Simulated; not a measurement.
Input

```yaml
crystal:
  lattice:
    - [2.78185738, 0.0, 0.0]
    - [-1.39092869, 2.4091591608, 0.0]
    - [0.0, 0.0, 4.5427731016]
  atoms:
    - { symbol: P, position: [0.3333333333, 0.6666666667, 0.25] }
    - { symbol: P, position: [0.6666666667, 0.3333333333, 0.75] }
hamiltonian:
  xc: blyp
  pseudopotentials:
    kind: paw
    paw:
      P: "pseudopotentials/P.paw"
basis:
  ecutwfc: 420
  fft_grid_basis: typed
kpoints:
  mp_grid: { grid: [13, 13, 7], shift: [0, 0, 0] }
magnetization:
  spin_polarized: false
scf:
  occupations: { method: fermi_dirac, width: 0.1 }
relax:
  max_steps: 60
  f_tol: 0.01
  cell: {}
```

Terminal output

```
Engine: dft, x86_64-unknown-linux-gnu
Pseudopotentials: kind: paw
Pseudopotential: P, paw, valence charge 5, recommended cutoff 420 eV (normal) 
Functional definition: BLYP
  parameter beta = 0.0042
  parameter a = 0.04918
  parameter b = 0.132
  parameter c = 0.2533
  parameter d = 0.349
  exchange = b88_x(beta = beta)
  correlation = lyp_c(a = a, b = b, c = c, d = d)
Crystal: 2 atoms, lattice volume = 30.445 Å³
Basis set: ecut = 420 eV, 591 PW (Γ), exchange–correlation on 40×40×64 points (8 copies of the dense FFT grid, shifted against one another)
Bands: 9, of which v1, the nominal top of the filled ones, is band 5 counted from 1 (4 counted from 0)
Symmetry: 24 space group operations
Space group: P63/mmc (ITA 194), of the structure as read, at distance tolerance 3.1e-5 Å
k-points: 84 of 1183
Non-local potential: P, projectors of the file, l = 0: 2, l = 1: 2, l = 2: 2
PAW form: soft (Blöchl's): semilocal exchange-correlation on the pseudo side does not see the compensation charge
PAW frozen core: P, regenerated for the run's functional, and the local potential with it (the file was generated under x = pbe(κ = 0.804, μ = 0.2195149727645171), c = pbe(β = 0.06672455060314922))
PAW one-centre angular grid: P, 110 points (default); XC on 64 Gauss nodes
Initial density: superposition of atomic densities (neutral atoms: chi_scale 0, normalization atom), corrected by the library's trained network
Initial wavefunctions: pseudopotential atomic-orbital guess
Functional: x = b88, c = lyp
SCF iter   1: F=—  HF=-1517.136437 eV  |F-HF|=—  |Δ(HF+E_count)|=         —  Δρ=1.08e-2  dr2=3.59e-2  ethr=1.77e-3  ⟨swp⟩=6.2  Hψ=6180  notcnv=0
SCF iter   2: F=—  HF=-1517.125500 eV  |F-HF|=—  |Δ(HF+E_count)|=   1.09e-2  Δρ=6.35e-3  dr2=1.28e-2  ethr=3.59e-4  ⟨swp⟩=1.1  Hψ=1440  notcnv=0
SCF iter   3: F=—  HF=-1517.120852 eV  |F-HF|=—  |Δ(HF+E_count)|=   4.65e-3  Δρ=4.29e-4  dr2=4.32e-5  ethr=1.28e-4  ⟨swp⟩=2.7  Hψ=1188  notcnv=0
SCF iter   4: F=—  HF=-1517.120842 eV  |F-HF|=—  |Δ(HF+E_count)|=   1.02e-5  Δρ=3.38e-5  dr2=2.54e-7  ethr=4.32e-7  ⟨swp⟩=2.6  Hψ=1221  notcnv=0
iter 5 did not close the SCF: its close was put off for the readings that it lacked (scf_convergence_deferred on its scf_iter line)
...
iter 4 did not close the SCF: its close was put off for the readings that it lacked (scf_convergence_deferred on its scf_iter line)
SCF iter   4: F=-1518.172833 eV  HF=-1518.172833 eV  |F-HF|=7.96e-12  |Δ(HF+E_count)|=  2.32e-11  Δρ=1.77e-7  dr2=4.50e-12  ethr=1.00e-12  ⟨swp⟩=2.1  Hψ=952  notcnv=0
iter 5 did not close the SCF: its close was put off for the readings that it lacked (scf_convergence_deferred on its scf_iter line)
SCF iter   5: F=-1518.172833 eV  HF=-1518.172833 eV  |F-HF|=4.55e-13  |Δ(HF+E_count)|=  7.96e-12  Δρ=1.48e-8  dr2=3.27e-14  ethr=1.00e-12  ⟨swp⟩=1.2  Hψ=772  notcnv=0
iter 6 did not close the SCF: its close was put off for the readings that it lacked (scf_convergence_deferred on its scf_iter line)
SCF iter   6: F=-1518.172833 eV  HF=-1518.172833 eV  |F-HF|=6.82e-13  |Δ(HF+E_count)|=    0.00e0  Δρ=1.77e-9  dr2=3.02e-16  ethr=1.00e-12  ⟨swp⟩=1.1  Hψ=772  notcnv=0
iter 7 did not close the SCF: its close was put off for the readings that it lacked (scf_convergence_deferred on its scf_iter line)
SCF iter   7: F=-1518.172833 eV  HF=-1518.172833 eV  |F-HF|=2.27e-13  |Δ(HF+E_count)|=  4.55e-13  Δρ=7.03e-10  dr2=1.45e-16  ethr=1.00e-12  ⟨swp⟩=1.1  Hψ=768  notcnv=0
SCF iter   8: F=-1518.172833 eV  HF=-1518.172833 eV  |F-HF|=2.27e-13  |Δ(HF+E_count)|=  6.82e-13  Δρ=3.37e-10  dr2=2.20e-17  ethr=1.00e-12  ⟨swp⟩=2.6  Hψ=2323  notcnv=0
SCF 17 converged in 8 iterations: F = -1518.172833 eV  dr2 = 2.20e-17
relax step  17: F+E_penalty+E_count = -1518.17283323 eV  Δ(F+E_penalty+E_count) = -2.370e-4 eV  max|allowed force component| = 1.550e-16 eV/Å  Δτ_max = 0.0000 Å  P = +0.031 GPa  Ω = 34.276 Å³  stress off target by 4.12e-2 GPa  SCF on the basis re-selected at this cell (its energy is not comparable with the rows above)  (8 SCF iters)
basis re-selected at this cell: Δ(F+E_penalty+E_count) = -2.370e-4 eV, ΔP = +0.004 GPa vs the last step (what re-selecting the basis moved, of the pressure what is left beyond the Pulay correction that the steps carried, after the strain that the cell walked since its last selection, with what the two solves' SCF thresholds leave and, on support functions, any second-order correction that the steps lacked; it is no measure of the basis error at this ecutwfc). This SCF's stress stands 4.12e-2 GPa from its target on what of the cell is left free (relax.cell.stress_tol is 5.00e-2 GPa) and its largest allowed force component is 1.55e-16 eV/Å (relax.f_tol is 1.00e-2 eV/Å): within both
SCF converged after 8 iterations
Free energy (F): -1518.172833 eV
Harris-Foulkes:  -1518.172833 eV  (|F-HF|=2.27e-13)
Internal energy: -1518.142928 eV  (E = F + TS)
E sigma→0 (E₀):  -1518.157881 eV
Entropy (-TS):   -0.029905 eV (-14.952 meV/atom)
Fermi energy:    9.092501 eV
--- Per-component energies (eV) ---
  E_band       = 30.208042
  E_kinetic    = 137.889569
  E_local      = -78.752537  (includes V_loc(G=0)·N_el)
  E_nonlocal   = 69.763141
  E_hartree    = 16.412549
  E_xc         = -118.793299
  E_vxc        = -115.463437  (∫ρ·V_xc dr)
  E_paw        = -1149.346535  (= ΣΔE_a)
  E_vpaw       = -16.053799  (= ΣTr[D̂ρ^β])
  E_aug_tail   = 0.000007  (compensation charges beyond the density's cutoff)
  E_ewald      = -395.348644
  E_core_change = 0.032821  (= ΣΔE_core)
  E_smearing   = -0.029905  (= −TS)
  E_closure    = -0.000000  (closes the sum)
  Σ components = -1518.172833   (vs F -1518.172833, Δ=0.00e0)
--- Forces (eV/Å), atoms counted from 1 ---
  atom   1  P      0.00000000     0.00000000     0.00000000
  atom   2  P     -0.00000000    -0.00000000     0.00000000
  max |Σ_I F_I| component: 4.63e-18 eV/Å
--- Stress (GPa, compression-positive) ---
        0.041226       0.000000       0.000000
        0.000000       0.041226       0.000000
        0.000000       0.000000       0.010374
  P = ⅓ Tr σ = 0.0309 GPa (0.309 kbar)
--- Relaxed structure (15 steps of the walk, 14 accepted, 2 SCFs on fresh bases) ---
  F+E_penalty+E_count = -1518.17283323 eV   max|allowed force component| = 1.550e-16 eV/Å   (the final SCF, on the basis selected at the relaxed cell)
  cell:  # Å, volume = 34.2763 Å³
    - [3.4476174076596284, -3.43161224741172e-34, 0.0]
    - [-1.7238087038298142, 2.985724257562689, 0.0]
    - [0.0, 0.0, 3.3298516751620535]
  atoms:
    - { symbol: P, position: [0.3333333333333333, 0.6666666666666666, 0.25] }
    - { symbol: P, position: [0.6666666666666666, 0.3333333333333333, 0.75] }
```

Cost: the BLYP relaxation behind this (2 atoms in its input) needed 7.3 s on 2 threads (processor not recorded). The program was a development build.
